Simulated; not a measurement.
The calculation used an electronic-structure code, DFT PBE, scalar-relativistic, plane waves, PAW. Settings: cutoff 420 eV, Γ-centred meshes spaced at most about 0.3 Å⁻¹, and about 0.25 Å⁻¹ or finer for metals (2π included), Gaussian smearing. Collinear spin in cells that started with moments and kept them past the coarse steps, no spin elsewhere.

Temperature and zero-point effects are left out. All come from trial cells, and lower structures may exist.

Task: These unrelaxed guesses for ZrIn₂Se₃ are each relaxed within their symmetry. Order them by the energy at which they end, lowest first.
A.

Space group P-4m2 (No. 115). a = 4.961 Å, b = 4.961 Å, c = 7.064 Å, α = 90.00°, β = 90.00°, γ = 90.00°
| atom | site | symmetry | x | y | z |
| --- | --- | --- | --- | --- | --- |
| Zr | 1d | -4m2 | 0.0000 | 0.0000 | 0.5000 |
| In | 2g | 2mm. | 0.0000 | 0.5000 | 0.2679 |
| Se | 1b | -4m2 | 0.5000 | 0.5000 | 0.0000 |
| Se | 1a | -4m2 | 0.0000 | 0.0000 | 0.0000 |
| Se | 1c | -4m2 | 0.5000 | 0.5000 | 0.5000 |

B.

Space group P6/mmm (No. 191). a = 6.822 Å, b = 6.822 Å, c = 3.568 Å, α = 90.00°, β = 90.00°, γ = 120.00°
```
atom  site  symmetry       x       y       z
  Zr    1a     6/mmm  0.0000  0.0000  0.0000
  In    2c      -6m2  0.6667  0.3333  0.0000
  Se    3g       mmm  0.5000  0.5000  0.5000
```

C.

Space group P4/mmm (No. 123). a = 3.638 Å, b = 3.638 Å, c = 11.015 Å, α = 90.00°, β = 90.00°, γ = 90.00°
| atom | site | symmetry | x | y | z |
| --- | --- | --- | --- | --- | --- |
| Zr | 1c | 4/mmm | 0.5000 | 0.5000 | 0.0000 |
| In | 2h | 4mm | 0.5000 | 0.5000 | 0.3248 |
| Se | 2g | 4mm | 0.0000 | 0.0000 | 0.8391 |
| Se | 1b | 4/mmm | 0.0000 | 0.0000 | 0.5000 |

D.

Space group P-4m2 (No. 115). a = 3.881 Å, b = 3.881 Å, c = 8.705 Å, α = 90.00°, β = 90.00°, γ = 90.00°
```json
{"atom": "Zr", "site": "1b", "symmetry": "-4m2", "x": "0.5000", "y": "0.5000", "z": "0.0000"}
{"atom": "In", "site": "2g", "symmetry": "2mm.", "x": "0.5000", "y": "0.0000", "z": "0.7345"}
{"atom": "Se", "site": "2g", "symmetry": "2mm.", "x": "0.5000", "y": "0.0000", "z": "0.3862"}
{"atom": "Se", "site": "1a", "symmetry": "-4m2", "x": "0.0000", "y": "0.0000", "z": "0.0000"}
```

Result: C (ends in P4/mmm, 0 meV/atom), D (ends in P-4m2, 205 meV/atom), A (ends in P-4m2, 0.44 eV/atom), B (ends in P6/mmm, 0.92 eV/atom).

Another magnetic order may lie lower. Cells relaxed within their symmetry can be saddle points. Some structure types and database cells were kept out of the candidates from the start, so a known form may be missing.

Cost: 4 of the runs behind this (PBE cell relaxation; inputs of 6 atoms) needed 2.3 to 7.3 min of wall time each, on one thread of Arm Neoverse V2. Launch command: `dft run input.yaml --threads 1 --pin off --max-ram 2560MiB --backend cpu --events-out ev --progress --plain --runs-dir out`. The hosts were shared with other jobs. The program was a development build.
